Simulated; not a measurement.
**Electron–phonon scattering in Re-Pd-Pd-Re stack of (100) layers**

How good a conductor is Re-Pd-Pd-Re stack of (100) layers when only phonons scatter, and how much computing does the answer need?

Method: DFT PBE, scalar-relativistic, plane waves, PAW; PAW set soft_1.

## 1. Set-up

The cell holds 4 atoms: 2 Re and 2 Pd. Its edges and angles: a = 2.751 Å, b = 2.751 Å, c = 16.835 Å, α = 90.0°, β = 90.0°, γ = 90.0°. Vacuum lies along c.

## 2. Quick single point

A single point on a coarse mesh shows the starting pressure, whether the crystal is a metal and what a step costs.

Input file input.yaml:

```yaml
crystal:
  lattice:
    - [2.75065, 0.0, 0.0]
    - [0.0, 2.75065, 0.0]
    - [0.0, 0.0, 16.835]
  atoms:
    - { symbol: Re, position: [0.0, 0.0, 0.32670033] }
    - { symbol: Pd, position: [0.5, 0.5, 0.44223344] }
    - { symbol: Pd, position: [0.0, 0.0, 0.55776656] }
    - { symbol: Re, position: [0.5, 0.5, 0.67329967] }
  periodic: [true, true, false]
kpoints:
  mp_grid: { grid: [6, 6, 1] }
hamiltonian:
  xc: pbe
  pseudopotentials: { kind: paw, paw: { folder: soft_1 } }
scf:
  occupations: { method: gaussian, width: 0.1 }
output:
  forces: true
  stress: true
  eigenvalues: true
```

Command:

```
$ dft run input.yaml --threads 4 --pin off --max-ram 12288MiB --backend cpu --events-out ev --progress --plain --runs-dir out
```

Numbers of over 12 decimals in the logs are rounded to 6 here.

Log:

```text
[the first part of the log is left out]
Entropy (-TS):   -0.018089 eV (-4.522 meV/atom)
Fermi energy:    -5.301519 eV
--- Per-component energies (eV) ---
  E_band       = -2231.977244
  E_kinetic    = 1926.750460
  E_local      = -339290.785183  (includes V_loc(G=0)·N_el)
  E_nonlocal   = 903.604648
  E_hartree    = 168151.291330
  E_xc         = -982.680795
  E_vxc        = -920.785122  (∫ρ·V_xc dr)
  E_paw        = -25029.424808  (= ΣΔE_a)
  E_vpaw       = -1153.357760  (= ΣTr[D̂ρ^β])
  E_aug_tail   = 0.000571  (compensation charges beyond the density's cutoff)
  E_ewald      = 158641.009919
  E_smearing   = -0.018089  (= −TS)
  E_closure    = -0.000000  (closes the sum)
  Σ components = -35680.251948   (vs F -35680.251948, Δ=0.00e0)
--- Forces (eV/Å), atoms counted from 1 ---
  atom   1  Re     0.00000000     0.00000000     0.36886013
  atom   2  Pd    -0.00000000     0.00000000    -1.49740032
  atom   3  Pd    -0.00000000     0.00000000     1.49740032
  atom   4  Re     0.00000000     0.00000000    -0.36886013
  max |Σ_I F_I| component: 1.11e-16 eV/Å
--- 2D stress c σ (N/m, compression-positive) ---
      -15.724227       0.000000       0.000000
        0.000000     -15.724227       0.000000
        0.000000       0.000000       0.000000
  P = ½ c Tr σ = -15.7242 N/m
--- Band table (eV; the first three rows and the last of 10) ---
  k-point 0: bands = ["-90.1706", "-90.1340", "-85.7542", "-85.7542", "-56.0105", "-55.8158", "-55.7833", "-55.7833", "-55.7056", "-55.7056", "-47.5735", "-47.5731", "-47.2217", "-47.2217", "-47.2217", "-47.2217", "-13.3854", "-12.6041", "-11.3084", "-11.1606", "-10.9718", "-10.2526", "-9.0600", "-8.6447", "-8.5321", "-8.5321", "-7.5135", "-7.2701", "-7.2701", "-7.0476", "-6.8349", "-6.4724", "-6.3621", "-5.3174", "-4.1855", "-4.1855", "-3.8405", "-3.8405", "-3.4643", "-2.8473"]
  k-point 1: bands = ["-90.1635", "-90.1318", "-85.7447", "-85.7447", "-55.9992", "-55.8720", "-55.7851", "-55.7734", "-55.7597", "-55.7061", "-47.5574", "-47.5571", "-47.3830", "-47.3830", "-47.2084", "-47.2084", "-12.6934", "-11.9828", "-10.9529", "-10.7723", "-10.4946", "-9.7300", "-8.9862", "-8.4586", "-8.4445", "-8.3153", "-8.1851", "-7.7645", "-6.9263", "-6.8608", "-6.8477", "-6.8452", "-6.2081", "-6.0156", "-5.4359", "-3.9437", "-3.9074", "-3.5758", "-3.4361", "-2.9533"]
  k-point 2: bands = ["-90.1475", "-90.1292", "-85.7258", "-85.7258", "-55.9950", "-55.9736", "-55.8425", "-55.8048", "-55.7499", "-55.7110", "-47.6960", "-47.6959", "-47.5250", "-47.5250", "-47.1815", "-47.1815", "-11.3201", "-11.2539", "-10.8460", "-10.3934", "-9.4911", "-8.9597", "-8.6734", "-8.4297", "-8.3507", "-7.9981", "-7.8312", "-7.7717", "-7.4206", "-7.0754", "-7.0216", "-6.8693", "-5.4559", "-5.2925", "-4.6757", "-4.4718", "-4.2935", "-3.8127", "-3.6843", "-1.6880"]
  k-point 9: bands = ["-90.1155", "-90.1155", "-85.6787", "-85.6787", "-56.0014", "-56.0014", "-55.8828", "-55.8828", "-55.8681", "-55.8681", "-47.7754", "-47.7754", "-47.7754", "-47.7754", "-47.4488", "-47.4488", "-11.2427", "-11.2427", "-10.8779", "-10.8779", "-10.3629", "-10.3629", "-9.6106", "-9.6106", "-7.0973", "-7.0973", "-6.4629", "-6.4629", "-5.7021", "-5.7021", "-5.4022", "-5.4022", "-4.3572", "-4.3572", "-1.3990", "-1.3990", "-0.9363", "-0.9363", "0.7966", "0.7966"]
```

The job ended after 2.9 s (4 threads of Arm Neoverse V2, shared host; peak memory 0.63 GiB; 9.4 s of CPU time).

This step gave:

- metallic on mesh: yes
- gap on the k-mesh: 0 eV

## 3. Rough relaxation

The start is far from rest, so a relaxation with loose thresholds does the first part.

input.yaml: that of step 2 with these lines changed.

```diff
@@ -12,3 +12,3 @@
 kpoints:
-  mp_grid: { grid: [6, 6, 1] }
+  mp_grid: { grid: [8, 8, 1] }
 hamiltonian:
@@ -22 +22,6 @@
   eigenvalues: true
+relax:
+  adjacent_minimum: "off"
+  f_tol: 0.05
+  max_steps: 80
+  cell: { stress_2d_tol: 0.02 }
```

Log:

```text
Warning: crystal.periodic: the lattice vector that does not repeat stood 0.000° off the slab's normal, 16.835 Å along it as the deck builds it. The run solves the slab on a vector along the normal, 35.470 Å long, with every atom where it was (on the deck's vector they left 11.00 Å outside them, and the widest stretch free of ions among them is 1.95 Å). A fractional position that the run reports is one of the run's ce [...]
[...]
crystal.periodic: the lattice vector that does not repeat stood 0.000° off the slab's normal, 16.835 Å along it as the deck builds it. The run solves the slab on a vector along the normal, 35.470 Å long, with every atom where it was (on the deck's vector they left 11.00 Å outside them, and the widest stretch free of ions among them is 1.95 Å). A fractional position that the run reports is one of the run's cell, which [...]
[...]
Crystal: 4 atoms, lattice volume = 268.369 Å³
Basis set: ecut = 420 eV, 5347 PW (Γ), exchange–correlation on 40×40×480 points (8 copies of the dense FFT grid, shifted against one another)
Bands: 40, of which v1, the nominal top of the filled ones, is band 33 counted from 1 (32 counted from 0)
Symmetry: 16 space group operations
[...]
k-points: 15 of 64
[...]
SCF iter   1: F=—  HF=-35692.701702 eV  |F-HF|=—  |Δ(HF+E_count)|=         —  Δρ=1.76e-1  dr2=3.30e2  ethr=3.10e-3  ⟨swp⟩=14.8  Hψ=4387  notcnv=0
[...]
SCF iter  12: F=-35680.352495 eV  HF=-35680.352495 eV  |F-HF|=3.84e-9  |Δ(HF+E_count)|=   4.67e-8  Δρ=1.08e-6  dr2=5.87e-9  ethr=1.52e-10  ⟨swp⟩=22.0  Hψ=4042  notcnv=0
SCF 1 converged in 12 iterations: F = -35680.352495 eV  dr2 = 5.87e-9
[...]
relax step   1: F+E_penalty+E_count = -35680.35249504 eV  Δ(F+E_penalty+E_count) = +0.000e0 eV  max|allowed force component| = 1.434e0 eV/Å  Δτ_max = 0.0000 Å  P = -14.886 N/m  Ω = 268.369 Å³  fix = [c, alpha, beta]  reactions: c +0.000 N/m  (12 SCF iters, dr2 threshold 1.00e-7 eV, accepted)
Crystal: 4 atoms, lattice volume = 242.726 Å³
Basis set: ecut = 420 eV, 4771 PW (Γ), exchange–correlation on 40×40×480 points (8 copies of the dense FFT grid, shifted against one another)
[...]
SCF iter   1: F=—  HF=-35680.955381 eV  |F-HF|=—  |Δ(HF+E_count)|=         —  Δρ=2.52e-2  dr2=5.35e0  ethr=3.10e-3  ⟨swp⟩=16.2  Hψ=3861  notcnv=0
[...]
SCF iter   8: F=-35680.639898 eV  HF=-35680.639898 eV  |F-HF|=1.63e-7  |Δ(HF+E_count)|=   3.14e-6  Δρ=1.11e-5  dr2=2.87e-7  ethr=6.06e-10  ⟨swp⟩=18.3  Hψ=4532  notcnv=0
SCF 2 converged in 8 iterations: F = -35680.639898 eV  dr2 = 2.87e-7
relax step   2: F+E_penalty+E_count = -35680.63989834 eV  Δ(F+E_penalty+E_count) = -2.874e-1 eV  max|allowed force component| = 1.237e0 eV/Å  Δτ_max = 0.1415 Å  P = +10.516 N/m  Ω = 242.726 Å³  energy of the carried Pulay correction = +2.516e-3 eV  fix = [c, alpha, beta]  reactions: c +0.000 N/m  (8 SCF iters, dr2 threshold 4.00e-7 eV, accepted)
Crystal: 4 atoms, lattice volume = 249.811 Å³
Basis set: ecut = 420 eV, 4891 PW (Γ), exchange–correlation on 40×40×480 points (8 copies of the dense FFT grid, shifted against one another)
iter 1 solved again at ethr=5.56e-4 eV; its pass at ethr=3.10e-3 eV (dr2=3.67e-1 eV) is discarded
[...]
SCF iter   7: F=-35680.776493 eV  HF=-35680.776493 eV  |F-HF|=4.00e-8  |Δ(HF+E_count)|=   6.61e-7  Δρ=6.32e-6  dr2=1.10e-7  ethr=6.06e-10  ⟨swp⟩=7.9  Hψ=2717  notcnv=0
SCF 3 converged in 7 iterations: F = -35680.776493 eV  dr2 = 1.10e-7
relax step   3: F+E_penalty+E_count = -35680.77649280 eV  Δ(F+E_penalty+E_count) = -1.366e-1 eV  max|allowed force component| = 2.435e-1 eV/Å  Δτ_max = 0.1060 Å  P = -4.202 N/m  Ω = 249.811 Å³  energy of the carried Pulay correction = +1.796e-3 eV  fix = [c, alpha, beta]  reactions: c +0.000 N/m  (7 SCF iters, dr2 threshold 4.00e-7 eV, accepted)
[...]
relax step   4: F+E_penalty+E_count = -35680.79972265 eV  Δ(F+E_penalty+E_count) = -2.323e-2 eV  max|allowed force component| = 1.127e-1 eV/Å  Δτ_max = 0.0183 Å  P = -0.981 N/m  Ω = 246.307 Å³  energy of the carried Pulay correction = +2.150e-3 eV  fix = [c, alpha, beta]  reactions: c +0.000 N/m  (6 SCF iters, dr2 threshold 4.00e-7 eV, accepted)
[...]
relax step   5: F+E_penalty+E_count = -35680.80268713 eV  Δ(F+E_penalty+E_count) = -2.964e-3 eV  max|allowed force component| = 1.341e-2 eV/Å  Δτ_max = 0.0131 Å  P = -0.160 N/m  Ω = 244.839 Å³  energy of the carried Pulay correction = +2.299e-3 eV  fix = [c, alpha, beta]  reactions: c +0.000 N/m  (6 SCF iters, dr2 threshold 4.00e-7 eV, accepted)
[...]
relax step   6: F+E_penalty+E_count = -35680.80273019 eV  Δ(F+E_penalty+E_count) = -4.306e-5 eV  max|allowed force component| = 4.978e-4 eV/Å  Δτ_max = 0.0010 Å  P = -0.003 N/m  Ω = 244.701 Å³  energy of the carried Pulay correction = +2.313e-3 eV  fix = [c, alpha, beta]  reactions: c +0.000 N/m  (5 SCF iters, dr2 threshold 2.57e-8 eV, accepted)
[...]
relax step   7: F+E_penalty+E_count = -35680.79983745 eV  Δ(F+E_penalty+E_count) = +2.893e-3 eV  max|allowed force component| = 9.252e-4 eV/Å  Δτ_max = 0.0000 Å  P = +0.025 N/m  Ω = 244.701 Å³  fix = [c, alpha, beta]  reactions: c +0.000 N/m  stress off target by 2.52e-2 N/m on what of the cell is left free  SCF on the basis re-selected at this cell (its energy is not comparable with the rows above)  (11 SCF iters)
[...]
relax step   8: F+E_penalty+E_count = -35680.79983552 eV  Δ(F+E_penalty+E_count) = +1.938e-6 eV  max|allowed force component| = 4.627e-5 eV/Å  Δτ_max = 0.0001 Å  P = -0.000 N/m  Ω = 244.722 Å³  energy of the carried Pulay correction = -2.434e-6 eV  fix = [c, alpha, beta]  reactions: c +0.000 N/m  (5 SCF iters, dr2 threshold 6.34e-10 eV, accepted)
[...]
SCF iter   1: F=—  HF=-35680.799694 eV  |F-HF|=—  |Δ(HF+E_count)|=         —  Δρ=2.44e-6  dr2=2.91e-8  ethr=5.04e-7  ⟨swp⟩=6.0  Hψ=7139  notcnv=0
eigensolver tolerance schedule: the retry pair's looser diagonalisation over-reported the residual by 11439.41 of it (diagonalisation noise at an unbounded share of the residual, at the tolerance the schedule requests for it); recorded, not acted on — ethr = c·dr2/N_el stays at c = 1.0e-1
SCF iter   2: F=—  HF=-35680.799838 eV  |F-HF|=—  |Δ(HF+E_count)|=   1.44e-4  Δρ=5.47e-6  dr2=1.26e-7  ethr=4.41e-11  ⟨swp⟩=7.7  Hψ=2865  notcnv=0
[...]
SCF iter  11: F=-35680.799838 eV  HF=-35680.799838 eV  |F-HF|=2.04e-10  |Δ(HF+E_count)|=  7.28e-11  Δρ=1.97e-8  dr2=1.14e-12  ethr=1.00e-12  ⟨swp⟩=7.8  Hψ=2908  notcnv=0
SCF 9 converged in 11 iterations: F = -35680.799838 eV  dr2 = 1.14e-12
relax step   9: F+E_penalty+E_count = -35680.79983798 eV  Δ(F+E_penalty+E_count) = -2.459e-6 eV  max|allowed force component| = 4.686e-5 eV/Å  Δτ_max = 0.0000 Å  P = -0.000 N/m  Ω = 244.722 Å³  fix = [c, alpha, beta]  reactions: c +0.000 N/m  stress off target by 1.78e-4 N/m on what of the cell is left free  SCF on the basis re-selected at this cell (its energy is not comparable with the rows above)  (11 SCF iters)
basis re-selected at this cell: Δ(F+E_penalty+E_count) = -2.459e-6 eV, ΔP = -0.000 N/m vs the last step (what re-selecting the basis moved, of the pressure what is left beyond the Pulay correction that the steps carried, after the strain that the cell walked since its last selection, with what the two solves' SCF thresholds leave and, on support functions, any second-order correction that the steps lacked; it is no m [...]
SCF converged after 11 iterations
Free energy (F): -35680.799838 eV
[...]
Internal energy: -35680.782867 eV  (E = F + TS)
E sigma→0 (E₀):  -35680.791353 eV
Entropy (-TS):   -0.016971 eV (-4.243 meV/atom)
Fermi energy:    -5.515523 eV
[...]
--- Forces (eV/Å), atoms counted from 1 ---
  atom   1  Re    -0.00000000     0.00000000     0.00004686
  atom   2  Pd     0.00000000     0.00000000    -0.00001301
  atom   3  Pd    -0.00000000     0.00000000     0.00001301
  atom   4  Re     0.00000000     0.00000000    -0.00004686
  max |Σ_I F_I| component: 6.78e-21 eV/Å
--- 2D stress c σ (N/m, compression-positive) ---
       -0.000178       0.000000       0.000000
        0.000000      -0.000178       0.000000
        0.000000       0.000000       0.000000
  P = ½ c Tr σ = -0.0002 N/m
--- Band table (eV; the first three rows and the last of 15) ---
  k-point 0: bands = [... 29 lower, -7.2868, -6.8261, -6.5528, -6.3143, -5.7402, -4.3400, -3.7391, -3.7391, ... 3 higher]
  k-point 1: bands = [... 29 lower, -7.2300, -6.7002, -6.6257, -6.2856, -6.2267, -5.6361, -3.6177, -3.5074, ... 3 higher]
  k-point 2: bands = [... 29 lower, -7.4125, -7.2378, -6.9314, -6.4981, -5.9753, -5.0841, -3.7868, -3.7362, ... 3 higher]
  k-point 14: bands = [... 29 lower, -5.7734, -5.2383, -5.2383, -4.1981, -4.1981, -0.6302, -0.6302, 0.2994, ... 3 higher]
--- Relaxed structure (7 steps of the walk, 7 accepted, 2 SCFs on fresh bases) ---
  F+E_penalty+E_count = -35680.79983798 eV   max|allowed force component| = 4.686e-5 eV/Å   (the final SCF, on the basis selected at the relaxed cell)
  cell:  # Å, volume = 244.7217 Å³
    - [2.626671, 0, 0.0]
    - [0, 2.626671, 0.0]
    - [0.0, 0.0, 35.4699997778]
  atoms:
    - { symbol: Re, position: [0, 0, 0.149596] }
    - { symbol: Pd, position: [0.500000, 0.500000, 0.206040] }
    - { symbol: Pd, position: [0, 0, 0.268587] }
    - { symbol: Re, position: [0.500000, 0.500000, 0.325031] }
```

Wall time 27 s (4 threads); peak memory 0.65 GiB.

Step by step:

```
step  energy less that of the first step (eV)  largest force component (eV/Å)  volume (Å³)
   1                                   0.0000                          1.4342       268.37
   2                                  -0.2874                          1.2372       242.73
   3                                  -0.4240                          0.2435       249.81
   4                                  -0.4472                          0.1127       246.31
   5                                  -0.4502                          0.0134       244.84
   6                                  -0.4502                          0.0005       244.70
  7*                                  -0.4473                          0.0009       244.70
   8                                  -0.4473                          0.0000       244.72
  9*                                  -0.4473                          0.0000       244.72
```

Relaxation steps marked * repeat the geometry before them on a plane-wave basis chosen anew for their cell, so energy and pressure can jump there.

Forces are held to the 16 operations that the run works with; a distortion that breaks them can't arise in this run.

```
cell as run  before  after  change
      a (Å)   2.751  2.627  -4.5 %
      b (Å)   2.751  2.627  -4.5 %
```

The atoms that moved most (Å, along periodic axes as changes of fractional coordinates times the final cell, across vacuum about the mean position):

```
atom     dx     dy      dz  length
 Re1  0.000  0.000  -0.194   0.194
 Re4  0.000  0.000   0.194   0.194
 Pd3  0.000  0.000   0.137   0.137
 Pd2  0.000  0.000  -0.137   0.137
```

The relaxed structure:

```xyz
4
Lattice="2.6267 0.0000 0.0000 0.0000 2.6267 0.0000 0.0000 0.0000 35.4700" Properties=species:S:1:pos:R:3
Re    0.0000    0.0000    5.3062
Pd    1.3133    1.3133    7.3082
Pd    0.0000    0.0000    9.5268
Re    1.3133    1.3133   11.5288
```

The relaxation ends with a largest force component of 4.7e-5 eV/Å.

## 4. Relaxing cell and atoms

The structure is brought to rest under this functional.

input.yaml, the sections that differ from step 3:

```yaml
crystal:
  lattice:
    - [2.6266705686, 0.0, 0.0]
    - [0.0, 2.6266705686, 0.0]
    - [0.0, 0.0, 35.4699997778]
  atoms:
    - { symbol: Re, position: [0.0, 0.0, 0.1495958299] }
    - { symbol: Pd, position: [0.5, 0.5, 0.2060398218] }
    - { symbol: Pd, position: [0.0, 0.0, 0.2685866261] }
    - { symbol: Re, position: [0.5, 0.5, 0.325030618] }
  periodic: [true, true, false]
kpoints:
  mp_grid: { grid: [12, 12, 1] }
relax:
  adjacent_minimum: "off"
  f_tol: 0.005
  max_steps: 80
  cell: { stress_2d_tol: 0.02 }
# hamiltonian, scf, output: as in step 3
```

Log:

```text
[the first part of the log is left out]
  E_vpaw       = -1154.795691  (= ΣTr[D̂ρ^β])
  E_aug_tail   = 0.000559  (compensation charges beyond the density's cutoff)
  E_ewald      = 169484.661045
  E_smearing   = -0.019113  (= −TS)
  E_closure    = -0.000000  (closes the sum)
  Σ components = -35680.756524   (vs F -35680.756524, Δ=0.00e0)
--- Forces (eV/Å), atoms counted from 1 ---
  atom   1  Re    -0.00000000     0.00000000    -0.00025124
  atom   2  Pd    -0.00000000     0.00000000     0.00052267
[...]
0.000000      -0.003548       0.000000
        0.000000       0.000000       0.000000
  P = ½ c Tr σ = -0.0035 N/m
--- Band table (eV; the first three rows and the last of 28) ---
[...]
--- Relaxed structure (3 steps of the walk, 2 accepted, 1 SCFs on fresh bases) ---
[...]
cell:  # Å, volume = 244.7220 Å³
    - [2.626672, 0, 0.0]
    - [0, 2.626672, 0.0]
    - [0.0, 0.0, 35.4699997778]
  atoms:
    - { symbol: Re, position: [0, 0.0, 0.149518] }
    - { symbol: Pd, position: [0.5, 0.5, 0.205982] }
    - { symbol: Pd, position: [0, 0.0, 0.268644] }
    - { symbol: Re, position: [0.5, 0.5, 0.325109] }
```

Run time: 24 s. Hardware: 4 threads; peak memory 0.7 GiB; 90 s of CPU time.

Little changed from the start: no atom moved by 0.005 Å and no cell edge by 0.1 %.

## 5. Tight relaxation

Residual forces and stress shift phonon frequencies, so the cell is relaxed again, with tight thresholds and the mesh and smearing of this input.

input.yaml, the sections that differ from step 4:

```yaml
crystal:
  lattice:
    - [2.6266724246, 0.0, 0.0]
    - [0.0, 2.6266724246, 0.0]
    - [0.0, 0.0, 35.4699997778]
  atoms:
    - { symbol: Re, position: [0.0, 0.0, 0.1495178917] }
    - { symbol: Pd, position: [0.5, 0.5, 0.2059824415] }
    - { symbol: Pd, position: [0.0, 0.0, 0.2686440064] }
    - { symbol: Re, position: [0.5, 0.5, 0.3251085562] }
  periodic: [true, true, false]
scf:
  occupations: { method: methfessel_paxton, width: 0.2 }
relax:
  adjacent_minimum: "off"
  f_tol: 0.001
  max_steps: 60
  cell: { stress_2d_tol: 0.002 }
# kpoints, hamiltonian, output: as in step 4
```

Log:

```text
[the first part of the log is left out]
  E_vpaw       = -1154.801074  (= ΣTr[D̂ρ^β])
  E_aug_tail   = 0.000559  (compensation charges beyond the density's cutoff)
  E_ewald      = 169518.016864
  E_smearing   = 0.005785  (= −TS)
  E_closure    = -0.000000  (closes the sum)
  Σ components = -35680.746086   (vs F -35680.746086, Δ=0.00e0)
--- Forces (eV/Å), atoms counted from 1 ---
  atom   1  Re     0.00000000     0.00000000    -0.00009106
  atom   2  Pd    -0.00000000     0.00000000    -0.00000535
[...]
0.000000      -0.000053       0.000000
        0.000000       0.000000       0.000000
  P = ½ c Tr σ = -0.0001 N/m
--- Band table (eV; the first three rows and the last of 28) ---
[...]
--- Relaxed structure (4 steps of the walk, 4 accepted, 1 SCFs on fresh bases) ---
[...]
cell:  # Å, volume = 244.6614 Å³
    - [2.626347, 0, 0.0]
    - [0, 2.626347, 0.0]
    - [0.0, 0.0, 35.4699997778]
  atoms:
    - { symbol: Re, position: [0, 0.0, 0.149510] }
    - { symbol: Pd, position: [0.5, 0.5, 0.205966] }
    - { symbol: Pd, position: [0, 0.0, 0.268660] }
    - { symbol: Re, position: [0.5, 0.5, 0.325116] }
```

Wall time 28 s (4 threads); peak memory 0.69 GiB.

Little changed from the start: no atom moved by 0.005 Å and no cell edge by 0.1 %.

[end of part 1 of 5]

[Logs are printed without paths, hosts, clocks, repeated set-up lines and the standing remarks that a program may print on its own settings, such as how far it seeks lower states.]

[Hosts, paths, dates, database ids (printed as entryN), source tags and the programs' standing remarks are cut or masked in the printed files.]
